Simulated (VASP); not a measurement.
A run of VASP 6.6.1:

Contents of POSCAR:

```
BP
1.0
    0.0406028505      2.2683156724      2.2683156724
    2.2683156724      0.0406028505      2.2683156724
    2.3089185229      2.3089185229      0.0000000000
B P
1 1
Direct
    0.0013805708      0.0013805708     -0.0013805708
    0.2486194292      0.2486194292      0.2513805708
```

Contents of INCAR.step1:

```
  PREC = Accurate
  ENCUT = 520
  EDIFF = 1E-5
  ISMEAR = 0
  SIGMA = 0.01
  LREAL = F
  LASPH = T
  NELM = 100
  ALGO = Normal
  ISIF = 2
  LWAVE = T
  LCHARG = F
  NBANDS = 11
  GGA = PE
```

INCAR.step2

```
  PREC = Accurate
  ENCUT = 520
  EDIFF = 1E-7
  ISMEAR = 0
  SIGMA = 0.01
  LREAL = F
  LASPH = T
  NELM = 100
  ALGO = Normal
  ISIF = 2
  LWAVE = F
  LCHARG = F
  GGA = PE
  LHFCALC = T
  HFSCREEN = 0.2079
  PRECFOCK = Normal
  NBANDS = 11
  ISTART = 1
```

The input KPOINTS:

```
Automatic mesh
0
Gamma
  6 6 6
```

Potentials or basis: VASP PAW PBE potentials, release 64 (B, P).

The run is started by

```bash
$ cat potpaw_PBE.64/B/POTCAR potpaw_PBE.64/P/POTCAR > POTCAR
$ cp INCAR.step1 INCAR
$ mpirun -np 1 vasp_std > vasp.out
$ cp INCAR.step2 INCAR
$ mpirun -np 1 vasp_std > vasp.out
```

Hardware: 1 thread of Intel(R) Xeon(R) 6975P-C (Granite Rapids) (shared host).

**Question.** Estimate the wall time of this run.

**Answer.** Wall time 9.7 min on 1 thread of Intel(R) Xeon(R) 6975P-C (Granite Rapids), on a shared host, peak memory 0.24 GiB. Counts: scf iterations 11, k points 46.
